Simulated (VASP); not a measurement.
A run of VASP 6.6.1 is set up as follows.

Contents of INCAR:

```
  ALGO = Fast
  EDIFF = 1E-6
  ENCUT = 520
  GGA = PE
  ISIF = 2
  ISMEAR = 1
  KPAR = 2
  LASPH = True
  LCHARG = False
  LREAL = False
  LWAVE = False
  NELM = 60
  PREC = Accurate
  SIGMA = 0.1
```

KPOINTS

```
k-points
0
Gamma
  16 16 8
```

Contents of POSCAR:

```
Sc                                      
1.0
    3.3185146300      0.0000000000      0.0000000000
   -1.6592573100      2.8739180000      0.0000000000
    0.0000000000      0.0000000000     10.4407178430
  Sc            
     4
Direct
     0.0000000000000000    0.0000000000000000    0.0000000000000000
     0.3333330000000032    0.6666669999999968    0.2500000000000000
     0.6666669999999968    0.3333330000000032    0.5000000000000000
     0.3333330000000032    0.6666669999999968    0.7500000000000000
```

Potentials or basis: VASP PAW PBE potentials, release 64 (Sc_sv).

Command:

```bash
$ cat potpaw_PBE.64/Sc_sv/POTCAR > POTCAR
$ mpirun -np 2 vasp_std > vasp.out
```

Problem. Estimate the band gap on the k mesh.

Solution. None (metal or under the smearing width).

Problem. What does it give for the pressure?

Solution. -0.5 GPa.

Stress tensor (GPa, compression positive):
```
-0.77  0.00  0.00
 0.00 -0.77  0.00
 0.00  0.00  0.07
```

Timing: the PBE single point behind this (4 atoms in its input) took 4.4 min on 2 MPI ranks of AMD EPYC 9R45 (Zen 5). The host was shared with other jobs.
